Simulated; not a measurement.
All cells: G0W0@PBE, full frequency by contour deformation, all-electron datasets in plane waves (scalar-relativistic, Gaussian nuclei); response cutoff 200 eV, empty bands to 200 eV, primitive cells on a 4×4×4 mesh, no spin-orbit coupling. Band edges are those of the mesh. The mesh is coarse, the sums aren't at the basis limit and many cells are compressed or hypothetical, so the values aren't those of the ambient crystals.

Which cell has the G0W0 correction to the gap between the Kohn-Sham band edges equal to 1.75 eV?
A.
```
Al P
1.0
     0.00000    2.63445    2.63445
     2.63445    0.00000    2.63445
     2.63445    2.63445    0.00000
Al P
1 1
Direct
  0.00000 0.00000 0.00000
  0.25000 0.25000 0.25000
```
B.
```cif
data_structure
_symmetry_space_group_name_H-M 'P 1'
_symmetry_Int_Tables_number 1
_cell_length_a 3.8000
_cell_length_b 3.8000
_cell_length_c 3.8000
_cell_angle_alpha 90.000
_cell_angle_beta 90.000
_cell_angle_gamma 90.000
_cell_volume 54.87
loop_
_atom_site_label
_atom_site_type_symbol
_atom_site_fract_x
_atom_site_fract_y
_atom_site_fract_z
_atom_site_occupancy
Tl1 Tl 0.00000 0.00000 0.00000 1
Cl1 Cl 0.50000 0.50000 0.50000 1
```
C.
```
CELL_PARAMETERS angstrom
1.35100 0.78000 4.56767
-1.35100 0.78000 4.56767
0.00000 -1.56000 4.56767
ATOMIC_POSITIONS crystal
Al 0.00000 0.00000 0.00000
Li 0.50000 0.50000 0.50000
O 0.25000 0.25000 0.25000
O 0.75000 0.75000 0.75000
```
D.
```cif
data_structure
_symmetry_space_group_name_H-M 'P 1'
_symmetry_Int_Tables_number 1
_cell_length_a 2.8878
_cell_length_b 2.8878
_cell_length_c 2.8878
_cell_angle_alpha 60.000
_cell_angle_beta 60.000
_cell_angle_gamma 60.000
_cell_volume 17.03
loop_
_atom_site_label
_atom_site_type_symbol
_atom_site_fract_x
_atom_site_fract_y
_atom_site_fract_z
_atom_site_occupancy
Li1 Li 0.00000 0.00000 0.00000 1
H1 H 0.50000 0.50000 0.50000 1
```
E.
```cif
data_structure
_symmetry_space_group_name_H-M 'P 1'
_symmetry_Int_Tables_number 1
_cell_length_a 3.9598
_cell_length_b 3.9598
_cell_length_c 3.9598
_cell_angle_alpha 60.000
_cell_angle_beta 60.000
_cell_angle_gamma 60.000
_cell_volume 43.90
loop_
_atom_site_label
_atom_site_type_symbol
_atom_site_fract_x
_atom_site_fract_y
_atom_site_fract_z
_atom_site_occupancy
Al1 Al 0.00000 0.00000 0.00000 1
As1 As 0.25000 0.25000 0.25000 1
```

D. The others: TlCl 1.15 eV, AlAs 0.70 eV, AlP 0.80 eV, LiAlO2 2.92 eV.

Model cells at fixed atoms, which needn't be the relaxed known crystals. The mesh overscreens AlAs, AlP strongly, which shrinks the G0W0 correction.
